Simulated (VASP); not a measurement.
Input of a VASP 6.6.1 run:

File INCAR:

```
SYSTEM = Sc
  PREC = Accurate
  ENCUT = 520
  EDIFF = 1E-6
  ISMEAR = 1
  SIGMA = 0.1
  LREAL = .False.
  LASPH = .True.
  NELM = 120
  ALGO = Normal
  ISIF = 3
  LWAVE = .False.
  LCHARG = .False.
  METAGGA = R2SCAN
  LMIXTAU = .True.
  IBRION = 2
  NSW = 90
  EDIFFG = -0.01
  LATTICE_CONSTRAINTS = .FALSE. .FALSE. .TRUE.
  KPAR = 2
```

File KPOINTS:

```
regular mesh
0
Gamma
  16 16 5
  0 0 0
```

File POSCAR:

```
Sc
1.0
    3.3340598700      0.0000000000      0.0000000000
   -1.6670299400      2.8873805800      0.0000000000
    0.0000000000      0.0000000000     15.5691419700
Sc
6
Direct
    0.0000000000      0.0000000000      0.0000000000
    0.3333330000      0.6666670000      0.1666666700
    0.6666670000      0.3333330000      0.3333333300
    0.0000000000      0.0000000000      0.5000000000
    0.3333330000      0.6666670000      0.6666666700
    0.6666670000      0.3333330000      0.8333333300
```

Potentials or basis: VASP PAW PBE potentials, release 64 (Sc_sv).

Launch:

```bash
$ cat potpaw_PBE.64/Sc_sv/POTCAR > POTCAR
$ mpirun -np 2 vasp_std > vasp.out
```

**Question.** Predict the space group after relaxing (to 0.05 Å).

**Answer.** R-3m (No. 166).

**Question.** Predict the band gap on the k mesh.

**Answer.** None (metal or under the smearing width).

**Question.** Predict the relaxed cell.

**Answer.** a = 3.334 Å, b = 3.334 Å, c = 15.957 Å, α = 90.00°, β = 90.00°, γ = 120.00°.

**Question.** What does it give for the relaxed volume?

**Answer.** 25.60 Å³/atom.

The path:
| step | energy change (eV) | largest force (eV/Å) | pressure (GPa) | volume (Å³) |
| --- | --- | --- | --- | --- |
| 1 | 0.0000 | 0.0000 | 0.42 | 149.88 |
| 2 | -0.0226 | 0.0000 | -0.46 | 152.41 |
| 3 | -0.0250 | 0.0000 | -0.91 | 153.79 |
| 4 | -0.0251 | 0.0000 | -0.85 | 153.62 |

Caveat: the PAW data sets were made with another functional, which shifts forces and pressure a little.

The r2SCAN cell relaxation behind this (6 atoms in its input) took 95 min on 2 MPI ranks of Intel Xeon 6975P-C (Granite Rapids). The host was shared, so the time is rough.
